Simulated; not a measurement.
The elements of this relaxed trial crystal are hidden behind letters.

```
lattice vectors (Å)
   4.2614    0.0000    0.0000
  -2.1307    3.6905    0.0000
   0.0000    0.0000   21.0948
fractional positions
X 0.6667 0.3333 0.1699
X 0.6667 0.3333 0.8255
X 0.3333 0.6667 0.9977
X 0.3333 0.6667 0.3422
Z 0.6667 0.3333 0.5060
Z 0.3333 0.6667 0.6615
Q 0.6667 0.3333 0.2966
Q 0.6667 0.3333 0.6251
Q 0.6667 0.3333 0.9523
Q 0.3333 0.6667 0.1244
Q 0.3333 0.6667 0.4695
Q 0.3333 0.6667 0.7801
```

Computed with an electronic-structure code, DFT PBE, scalar-relativistic, plane waves, PAW. The final run on the 12-atom cell used 420 eV, a Γ-centred 12×12×2 mesh, 0.10 eV smearing and no spin polarisation.

| Quantity | Value |
| --- | --- |
| Space group | P3m1 (No. 156) |
| Conventional cell | a = 4.261 Å, c = 21.095 Å |
| Volume per atom | 27.65 Å³ |
| Density | 5.25 g/cm³ |
| Energy over the elements | −0.24 eV/atom |
| Gap on the 12×12×2 mesh of the 12-atom cell | 0 eV (the bands meet within 0.015 eV) |

Energies are uncorrected and count from the elements' standard states at the same level.

Question: X is a p-block element of period 5, Z is a p-block element of period 4 and Q is a p-block element of period 4. Which elements are they?

Answer: X = In, Z = Ga, Q = As, so the formula is In2GaAs3. Density times volume gives a mean mass of 5.25 × 27.65/1.6605 = 87.4 u per atom, and this set has 87.4 u. In on its first site has 4 As at 2.64–2.67 Å; around Ga on its first site lie 4 As at 2.51–2.58 Å; As on its first site has 4 In at 2.64–2.67 Å; 9 more sites not described. Other sets within the hints have nearly the same mass, so mass alone doesn't settle it; this one was computed.

The zero gap may come from the functional, which often closes small gaps. A structure relaxed within its symmetry needn't be a true minimum.

Wall time of the runs with 12 atoms in the input, where recorded: PBE single point, 32 s; PBE cell relaxation (2 runs), 3.6 to 17 min each. They ran on one thread of Intel Xeon at 2.5 GHz (Skylake/Cascade Lake). Launch command: `dft run input.yaml --threads 1 --pin off --max-ram 2560MiB --backend cpu --events-out ev --progress --plain --runs-dir out`. Each time covers all that its run computed. The hosts were shared, so the times are rough. The program was a development build.
